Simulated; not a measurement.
**Two states of CuO**

```
Cu O
1.0
     2.74867    0.00000    0.00000
     0.63239    2.74406    0.00000
     0.00000    0.00000   20.76579
Cu O
2 2
Cartesian
  1.6891 0.2126 11.0082
  0.3607 1.4719 8.5000
  1.7691 1.6033 9.7327
  2.2017 1.5745 12.2658
```

Level: PBE, with U_eff = 2.43 eV on Cu d (all-electron-ortho-atomic projectors), dipole correction along c; 420 eV; 7×7×1 (shifted by 0.5, 0, 0 steps) mesh; fermi-dirac occupations (width 0.0159 eV); the program, fixed geometry.

State A: O4 down (collinear spin). State B: no moments (no spin polarisation).

Task: Which state is lower, and how do they differ?

Result: State A is lower by 8.1 meV an atom at zero smearing. So small a gap isn't resolved on this mesh where a state is a metal.

```csv
state,free energy (meV/atom),largest moment in a small sphere (μB),net moment (μB/cell),gap on mesh (eV),pressure (GPa),largest force (eV/Å)
A,0.0,0.30,0.14,metal,1.4,1.61
B,8.0,0.00,0.00,metal,1.3,1.65
```

Origin: a slab in vacuum, so it need not be a known compound. Caveats: the exchange-correlation potential is rough where the density is thin; the k mesh is coarse if the cell is a metal; atoms or cell far from equilibrium; stress is the mean over slab and vacuum.

Timing: of two timed runs behind this (inputs of 4 atoms), the shorter took 49 s of wall time and the longer 87 s, on one thread (processor not recorded). The program was a development build.
